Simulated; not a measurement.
Fe started on a Ba site in cubic perovskite BaZrO3, 40 atoms, charge +1

All numbers come from an electronic-structure code (PAW, plane waves, no spin–orbit coupling) at the single k point (¼, ¼, ¼) without its symmetry partners. The atoms were relaxed with PBEsol in a fixed cell; other functionals are single points on those atoms unless said otherwise. The valence top and gap of the host come from its small cell on a dense mesh, with the band extrema sought between the mesh points, lined up by the mean potential, PBEsol gap 3.17 eV, r²SCAN gap 3.78 eV. The charge correction uses an assumed dielectric constant of 40.

Relaxed structure:

```
Ba Fe Zr O
1.0
     8.36196    0.00000    0.00000
     0.00000    8.36196    0.00000
     0.00000    0.00000    8.36196
Ba Fe Zr O
7 1 8 24
Direct
  0.99808 0.98455 0.99775
  0.99894 0.98657 0.49805
  0.99877 0.52029 0.99900
  0.99816 0.50983 0.49950
  0.49816 0.98660 0.99956
  0.49835 0.95465 0.49789
  0.49890 0.50977 0.99786
  0.49927 0.31018 0.50016
  0.24419 0.25304 0.24483
  0.24413 0.25303 0.75452
  0.24966 0.74568 0.24992
  0.24990 0.74604 0.74775
  0.75386 0.25292 0.24476
  0.75393 0.25287 0.75456
  0.74773 0.74580 0.24992
  0.74721 0.74585 0.74750
  0.26970 0.24409 0.00019
  0.28111 0.28497 0.50042
  0.24427 0.76908 0.00007
  0.23573 0.75269 0.49984
  0.72890 0.24581 0.00012
  0.71753 0.28165 0.50020
  0.75395 0.76653 0.00015
  0.76248 0.75445 0.50001
  0.99935 0.24338 0.27027
  0.99930 0.24646 0.72972
  0.99918 0.76972 0.24508
  0.99926 0.76595 0.75458
  0.49949 0.28521 0.28215
  0.49926 0.28125 0.71857
  0.49902 0.75252 0.23643
  0.49919 0.75485 0.76326
  0.26220 0.00890 0.26277
  0.25827 0.00875 0.73968
  0.22658 0.50287 0.22858
  0.23105 0.50334 0.77420
  0.73773 0.00873 0.26028
  0.74142 0.00846 0.74197
  0.77358 0.50309 0.23164
  0.76947 0.50328 0.77147
```

Chemical potentials μ are those of reference phases of the elements at zero temperature by the same functional (the usual solids, diamond for C, grey Sn, and the molecules H2, N2, O2, F2, Cl2, Br2 and S8).

```csv
functional,E(defect) − E(host) − Σ nμ + q·E_VBM (eV),monopole (eV),alignment (eV),formation energy at E_F = VBM (eV),moment (μB),"wall time, shared host"
PBEsol,4.61,0.06,-0.41,4.26,3.0,99 s (relaxation)
```

**Question.** Estimate the formation energy and moment that r²SCAN gives on these atoms.

**Answer.** 3.98 eV at E_F = VBM (4.33 eV before the monopole term 0.06 eV and the alignment -0.41 eV), moment 3.0 μB.

**Question.** How does the monopole term follow by hand for this cubic cell?

**Answer.** q²·α·e²/(4πε₀)/(2εL) with the Madelung constant α = 2.837 and e²/4πε₀ = 14.40 eV·Å: 1 × 2.837 × 14.40 / (2 × 40 × 8.362) = 0.06 eV.

r²SCAN one-electron levels near the gap (the ten most localised at most), from the host's valence top, not corrected for the charge's images:

| level (eV) | spin | filling | atoms sharing it | element of the atom with most weight |
| --- | --- | --- | --- | --- |
| -0.24 | up | 1.00 | 19.2 | spread |
| -0.24 | up | 1.00 | 19.8 | spread |
| -0.18 | up | 1.00 | 12.6 | spread |
| -0.17 | down | 1.00 | 10.7 | O |
| 0.56 | down | 1.00 | 1.6 | Fe |
| 2.32 | down | 0.00 | 1.6 | Fe |
| 2.59 | up | 0.00 | 3.3 | Fe |
| 2.94 | down | 0.00 | 1.6 | Fe |
| 2.94 | down | 0.00 | 1.6 | Fe |
| 3.93 | down | 0.00 | 2.7 | Fe |

All elements are taken at their own reference at once; growth conditions shift these energies, within the limits that competing phases set.

The ideal cubic host may itself distort, and that gain is in these energies.

One k point and a cell of this size can leave errors of several tenths of an eV in such numbers.

Wall-clock times: PBEsol single point (7 runs), 1.1 to 9.9 s each on 2 to 8 threads, plus one NVIDIA GB300 GPU for 2 of the runs; r2SCAN single point (8 runs), 1.3 to 24 s each on 2 to 8 threads, plus one NVIDIA GB200 or GB300 GPU for 3 of the runs; PBEsol relaxation (40 atoms), 19 s on one NVIDIA GB200 GPU, with 8 threads. They ran on 2 to 8 threads of Arm Neoverse V2 (where recorded), plus one NVIDIA GB200 or GB300 GPU for 6 of the runs. This isn't a like-for-like benchmark. Some machines were shared, so the times are rough. The program was a development build.
